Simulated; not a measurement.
Crystal: AlP.

```
Al P
1.0
     0.00000    2.82125    2.82125
     2.82125    0.00000    2.82125
     2.82125    2.82125    0.00000
Al P
1 1
Direct
  0.50000 0.50000 0.50000
  0.00000 0.00000 0.00000
```

The cell was built by a generator and needn't be a form met in nature.

```yaml
Program: an electronic-structure code
Task: relaxation of cell and atoms
Functional: PBEsol
Dispersion: D3(BJ)
Potentials_or_basis: built-in PAW
Cutoff: "420 eV (not typed: the program's choice for these potentials)"
k_mesh: 8 × 8 × 8
Occupations: fermi-dirac, width 0.05 eV
Spin: no spin polarisation
```

At the start: volume 22.46 Å³/atom.

Question: Where does the relaxation end?

Answer: It ends after 7 steps and the volume is 15.44 Å³/atom (-31.2 %); space group Fm-3m (No. 225, to 0.05 Å).

The path:
```tsv
step	energy change (eV)	largest force (eV/Å)	volume (Å³)
1	0.0000	0.0000	44.91
2	-0.7152	0.0000	38.66
3	-1.1516	0.0000	33.01
4	-1.1885	0.0000	29.90
5	-1.2002	0.0000	30.86
6	-1.2002	0.0000	30.88
7	-1.1994	0.0000	30.88
```

Final structure:
```xyz
2
Lattice="0.0000 2.4901 2.4901 2.4901 0.0000 2.4901 2.4901 2.4901 0.0000" Properties=species:S:1:pos:R:3 pbc="T T T"
Al    2.4901    2.4901    2.4901
P     0.0000    0.0000    0.0000
```

Caveat: the volume moved by over 15 %; the plane-wave basis is chosen anew once the cell has moved, so the energies of steps on either side of that aren't comparable; pairwise dispersion overbinds metals, which lowers pressure and volume; the PAW data sets come from PBE, with cores solved anew for the run's functional, which leaves a small shift of forces and pressure.

Cost: the PBEsol+D3(BJ) cell relaxation behind this (2 atoms in its input) took 3.6 s on 2 threads of Arm Neoverse V2, with a peak memory of 0.29 GiB. Launch command: `dft run input.yaml --threads 2 --pin off --max-ram 5632MiB --backend cpu --events-out ev --progress --plain --runs-dir out`. The host was shared, so the time is rough. The program was a development build.
